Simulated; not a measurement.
Theory: DFT PBE, scalar-relativistic, plane waves, PAW. All cells share a 420 eV cutoff and Γ-centred k meshes spaced at most about 0.3 Å⁻¹ (about 0.25 or finer for metals, 2π included). No spin polarisation.

Temperature and zero-point effects are left out.

Question: Which of these relaxed structures of Li₃SiN₂ is the lowest in energy?
A.

```xyz
6
Lattice="3.5516 0.0000 0.0000 0.0000 3.5516 0.0000 0.0000 0.0000 8.7191" Properties=species:S:1:pos:R:3 pbc="T T T"
Li    1.7758    1.7758    5.4563
Li    1.7758    1.7758    3.2629
Li    1.7758    1.7758    0.0000
Si    0.0000    0.0000    4.3596
N     0.0000    1.7758    4.3596
N     1.7758    0.0000    4.3596
```

B.

```xyz
6
Lattice="3.0597 0.0000 0.0000 0.0000 3.0597 0.0000 0.0000 0.0000 7.1146" Properties=species:S:1:pos:R:3 pbc="T T T"
Li    0.0000    0.0000    5.7087
Li    0.0000    0.0000    1.4059
Li    0.0000    0.0000    3.5573
Si    1.5298    1.5298    0.0000
N     1.5298    1.5298    1.6855
N     1.5298    1.5298    5.4290
```

C.

```xyz
6
Lattice="4.2470 0.0000 0.0000 0.0000 4.2470 0.0000 0.0000 0.0000 3.5505" Properties=species:S:1:pos:R:3 pbc="T T T"
Li    2.1235    2.1235    1.7752
Li    0.0000    2.1235    1.7752
Li    2.1235    0.0000    1.7752
Si    0.0000    0.0000    0.0000
N     0.0000    0.0000    1.7752
N     2.1235    2.1235    0.0000
```

D.

```xyz
12
Lattice="3.7381 0.0000 0.0000 -1.8336 5.0719 0.0000 -0.0288 -2.7299 7.6151" Properties=species:S:1:pos:R:3 pbc="T T T"
Li    3.1073   -1.2049    6.2536
Li    3.0951    0.2191    2.5514
Li   -0.6029    2.8856    5.1823
Li   -0.6009    3.8544    1.9059
Li    1.2188    1.6061    7.3451
Li    1.2688    3.2354    3.5644
Si    1.2436    0.5093    5.0503
Si    1.2859    1.9944    0.6160
N     1.2654    2.1550    5.3196
N     1.2686    3.4024    1.5255
N     1.2355   -0.4621    6.4998
N     1.2278   -0.4358    3.6844
```

Answer: D. The next of these, A, lies 0.50 eV/atom higher. Forms: D P1; A P4/mmm; B P4/mmm; C P4/mmm. Counting N atoms around Li and Si (those within 1.25 times the shortest such distance or 1.15 times the sum of covalent radii, 1.27 where that leaves under three; a plus sign parts nearer from farther groups; the shortest distance is added where it exceeds 1.18 times the sum of covalent radii; a slash parts the counts of unlike sites): D has Li 3/2+2/4, Si 2/3; A has Li 4/8 from 4.7 Å, Si 4; B has Li 4/8 from 2.9 Å, Si 2; C has Li 2, Si 2. Origin: A, B and C, invented; D, invented, then shaken at random and relaxed again.

No dispersion correction is applied, so the spacing and binding between layers, chains or molecules are poorly described (P4/mmm at 18.3 Å³/atom), and this can change margins and order among such cells. In P4/mmm at 18.3 Å³/atom, P4/mmm at 11.1 Å³/atom, P4/mmm at 10.7 Å³/atom an odd number of electrons in the primitive cell allows no gap without spin; a larger cell or a magnetic state could open one. Cells relaxed within their symmetry can be saddle points. Some candidate types were left out of the draw beforehand, so a known form may be missing.
